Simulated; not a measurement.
**ThOs2 (MgCu2 type): a single-point run**

The task is a single-point run on ThOs2 (MgCu2 type). The structure is shown as the input types it.

Computed with an electronic-structure code (DFT PBE, scalar-relativistic, plane waves, PAW, unless a step's input says otherwise).

## (1) The system as given

It takes space group Fd-3m (No. 227, cubic). Conventional cell: a = 7.723 Å, b = 7.723 Å, c = 7.723 Å, α = 90.00°, β = 90.00°, γ = 90.00°. Th (site symmetry -43m) has 12 Os at 3.20 Å and 4 Th at 3.34 Å as nearest neighbours. Os (site symmetry -3m) is surrounded by 6 Os at 2.73 Å.

Coordinates:

```
CELL_PARAMETERS angstrom
0.00000 3.86160 3.86160
3.86160 0.00000 3.86160
3.86160 3.86160 0.00000
ATOMIC_POSITIONS crystal
Th 0.75000 0.75000 0.75000
Th 0.50000 0.50000 0.50000
Os 0.12500 0.12500 0.12500
Os 0.62500 0.12500 0.12500
Os 0.12500 0.62500 0.12500
Os 0.12500 0.12500 0.62500
```

## (2) The run

input.yaml

```yaml
crystal:
  lattice:
    - [0.0, 3.8616024174, 3.8616024174]
    - [3.8616024174, 0.0, 3.8616024174]
    - [3.8616024174, 3.8616024174, 0.0]
  atoms:
    - { symbol: Th, position: [0.75, 0.75, 0.75] }
    - { symbol: Th, position: [0.5, 0.5, 0.5] }
    - { symbol: Os, position: [0.125, 0.125, 0.125] }
    - { symbol: Os, position: [0.625, 0.125, 0.125] }
    - { symbol: Os, position: [0.125, 0.625, 0.125] }
    - { symbol: Os, position: [0.125, 0.125, 0.625] }
basis:
  ecutwfc: 420
  ecutrho_ratio: 4
kpoints:
  mp_grid: { grid: [8, 8, 8] }
hamiltonian:
  xc: pbe
scf:
  occupations: { method: fixed }
  max_iter: 80
output:
  forces: true
  stress: true
```

Launch:

```bash
$ dft run input.yaml --threads 4 --pin off --max-ram 8192MiB --backend cpu --events-out ev --progress --plain --runs-dir out
```

What happens when this is run?

This run ends as converged, with warnings (band overlap at count, metallic iterate, unresolved pair at count). Its log warns: «a fill by count may have filled part of one level: at k-index 3 the highest filled band, 21.150997 eV, and the lowest empty band, 21.150997 eV, stand 0.000e0 eV apart ...»

Look at the input: scf.occupations.method is fixed; scf.occupations.width is missing. What could go wrong: fixed occupations where they can't hold. It still converged here, which does not make the setting sound.

The test: set scf.occupations.method to gaussian and scf.occupations.width to 0.05.

Run times: of two timed runs behind this (inputs of 6 atoms), the shorter took 3.2 s of wall time and the longer 4.2 s, on 4 threads of Arm Neoverse V1. Of these: PBE single point, 3.2 s. The hosts were shared, and the program was a development build.
